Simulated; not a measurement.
Computed with an electronic-structure code, DFT PBE, scalar-relativistic, plane waves, PAW. All cells share a 420 eV cutoff and Γ-centred k meshes spaced at most about 0.3 Å⁻¹ (about 0.25 or finer for metals, 2π included). No spin polarisation.

These are static total energies at zero pressure.

Compare these two cells of Ge5S, each relaxed at this level.

A. Space group P-6m2 (No. 187), hexagonal, a = 3.769 Å, c = 10.076 Å. Ge on a site of symmetry 3m has 6 Ge at 2.67–2.81 Å and 1 Ge at 3.09 Å; around Ge on a site of symmetry -6m2 lie 6 Ge at 2.67 Å; Ge on a second site of symmetry 3m has 3 S at 2.77 Å and 3 Ge at 2.81 Å; S is surrounded by 6 Ge at 2.77 Å.

B. Space group F-43m (No. 216), cubic, a = 7.822 Å. Ge on a site of symmetry 3m has 6 Ge at 2.76–2.77 Å, 3 S at 3.24 Å and 3 Ge at 3.24 Å; Ge on a site of symmetry -43m is surrounded by 12 Ge at 3.24 Å and 4 S at 3.39 Å; S is surrounded by 16 Ge at 3.24–3.39 Å (long against covalent radii, as for large ions).

Question: Which form is favoured at zero pressure, and by what margin per atom?

Answer: A is lower, by 220 meV/atom. A has space group P-6m2 (No. 187), 20.7 Å³/atom and no gap on its mesh; B has space group F-43m (No. 216), 19.9 Å³/atom and no gap. Counting Ge atoms around S (those within 1.25 times the shortest such distance or 1.15 times the sum of covalent radii, 1.27 where that leaves under three; the shortest distance is added where it exceeds 1.18 times the sum of covalent radii), A has S 6 from 2.8 Å and B has S 16 from 3.2 Å. The lower one is the more open, so pressure narrows the difference. Even the lower one lies +0.25 eV/atom against the reference forms of the elements (uncorrected), so neither is stable at this level. Both come from invented guesses.

Cells relaxed within their symmetry can be saddle points.
